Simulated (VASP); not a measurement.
SnS2, 3 atoms in the cell. It takes space group Fm-3m (No. 225, cubic). Conventional cell: a = 6.497 Å, b = 6.497 Å, c = 6.497 Å, α = 90.00°, β = 90.00°, γ = 90.00°. Sn (site symmetry m-3m) is surrounded by 8 S at 2.81 Å. Around S (site symmetry -43m) lie 4 Sn at 2.81 Å. The cell was built by a generator and needn't be a form met in nature.

| Quantity | Value |
| --- | --- |
| Program | VASP 6.6.1 |
| Task | single point |
| Functional | PBE |
| Potentials or basis | VASP PAW PBE potentials, release 64 (Sn_d, S) |
| Cutoff | 520 eV |
| k mesh | 6 × 6 × 6 |
| Occupations | fermi-dirac, width 0.02 eV |
| Spin | no spin polarisation |
| Dipole correction | no |
| Further INCAR settings | ALGO = Fast; EDIFF = 1e-06; NBANDS = 20 |

Potentials or basis: VASP PAW PBE potentials, release 64 (Sn_d, S).

Launch:

```bash
$ cat potpaw_PBE.64/Sn_d/POTCAR potpaw_PBE.64/S/POTCAR > POTCAR
$ mpirun -np 1 vasp_std > vasp.out
```

Hardware: 1 thread of Intel(R) Xeon(R) 6975P-C (Granite Rapids), with other jobs on the host.

Question: Estimate the wall time of this run.

Answer: Wall time 19 s on 1 thread of Intel(R) Xeon(R) 6975P-C (Granite Rapids), on a shared host, peak memory 0.2 GiB. Counts: scf iterations 14, k points 16.
